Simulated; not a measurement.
# Relaxing tungsten (fcc)

Method: DFT, BLYP, plane waves (420 eV) with PAW, scalar-relativistic. (PAW data from PBE, frozen cores regenerated.)

k-point mesh 14×14×14, Fermi-Dirac smearing 0.1 eV, no spin polarisation. Cell and atoms relax.

Starting structure:

```yaml
crystal:
  lattice:
    - [0.0, 1.9936234741, 1.9936234741]
    - [1.9936234741, 0.0, 1.9936234741]
    - [1.9936234741, 1.9936234741, 0.0]
  atoms:
    - { symbol: W, position: [0.0, 0.0, 0.0] }
hamiltonian:
  xc: blyp
  pseudopotentials:
    kind: paw
    paw:
      W: "pseudopotentials/W.paw"
basis:
  ecutwfc: 420
  fft_grid_basis: typed
kpoints:
  mp_grid: { grid: [14, 14, 14], shift: [0, 0, 0] }
magnetization:
  spin_polarized: false
scf:
  occupations: { method: fermi_dirac, width: 0.1 }
relax:
  max_steps: 60
  f_tol: 0.01
  cell: {}
```

Task: What cell does the relaxation end in?

Result: Fm-3m with a = 4.084 Å; 17.02 Å³ per atom against 15.85 at the start (7.4 %).

Task: How much energy does the relaxation gain?

Result: 74.0 meV per atom.

The BLYP relaxation behind this took 3.3 s (wall time) on 2 threads of Arm Neoverse V1. The host was shared, and the program was a development build.
